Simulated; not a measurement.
## SnO under strain: ¹⁷O NMR of the central transition

Cell: a COD entry, relaxed with PBE at fixed cell and then changed (z stretched by 1 %, ions relaxed).

```yaml
crystal:
  lattice:
    - [2.50000, -2.86000, 0.00000]
    - [2.50000, 2.86000, 0.00000]
    - [0.00000, 0.00000, 11.23120]
  atoms:
    - { symbol: Sn, position: [0.00001, 0.99999, 0.98483] }
    - { symbol: Sn, position: [0.99999, 0.00001, 0.48483] }
    - { symbol: Sn, position: [0.49987, 0.50013, 0.27216] }
    - { symbol: Sn, position: [0.50013, 0.49987, 0.77216] }
    - { symbol: O, position: [0.99999, 0.49998, 0.37850] }
    - { symbol: O, position: [0.00001, 0.50002, 0.87850] }
    - { symbol: O, position: [0.50002, 0.00001, 0.37850] }
    - { symbol: O, position: [0.49998, 0.99999, 0.87850] }
```

Atom numbers follow the list; atoms alike are taken as one site, whose name carries the number of the first.

Computed with an electronic-structure code: DFT, PBE, plane waves and PAW, scalar-relativistic, 420 eV cutoff, Γ-centred 8×8×3 k-points, Fermi–Dirac smearing 0.02 eV.

¹⁷O has I = 5/2 and Q = -25.58 mb (Pyykkö 2018); at 7.05 T its Larmor frequency is ν₀ = 40.7 MHz. Only the quadrupole interaction is simulated: positions count from each site's isotropic chemical shift, and J coupling is left out, as are shift anisotropy and dipolar coupling, which fast spinning averages.

Simulated pattern of one O site (fast magic-angle spinning, Gaussian broadening 0.1 kHz):

(offset (kHz), height): (-3.876, 0), (-3.750, 1), (-3.624, 8), (-3.498, 9), (-3.371, 9), (-3.245, 9), (-3.119, 10), (-2.993, 10), (-2.866, 13), (-2.740, 30), (-2.614, 36), (-2.488, 39), (-2.361, 44), (-2.235, 53), (-2.109, 86), (-1.983, 100), (-1.856, 76), (-1.730, 70), (-1.604, 67), (-1.478, 68), (-1.351, 70), (-1.225, 76), (-1.099, 95), (-0.973, 99), (-0.846, 75), (-0.720, 64), (-0.594, 58), (-0.468, 53), (-0.341, 49), (-0.215, 35), (-0.089, 3), (0.037, 0)

Question: Which |C_Q| and η does the pattern imply?

Answer: The pattern spans 3.52 kHz before broadening and its centre of gravity is at -1.52 kHz, which fixes P_Q; the places of the horns and steps fix η. That gives P_Q = 3.21 MHz, |C_Q| = 3.12 MHz and η = 0.41. The sign of C_Q can't be read from the pattern.

Without spin–orbit coupling (the program notes it for Sn) the gradients can shift by some per cent, and by up to a factor of two, as the program warns. The database positions were far from equilibrium, so the relaxed structure may not be the compound's real one.

Run time: the run behind this (8 atoms in its input) needed 52 s of wall time on one thread of Intel Xeon 6975P-C (Granite Rapids), with a peak memory of 0.6 GiB. Command: `dft run input.yaml --threads 1 --pin off --max-ram 3072MiB --backend cpu --events-out ev --progress --plain --runs-dir out`. The host was shared, so the time is rough. The program was a development build.
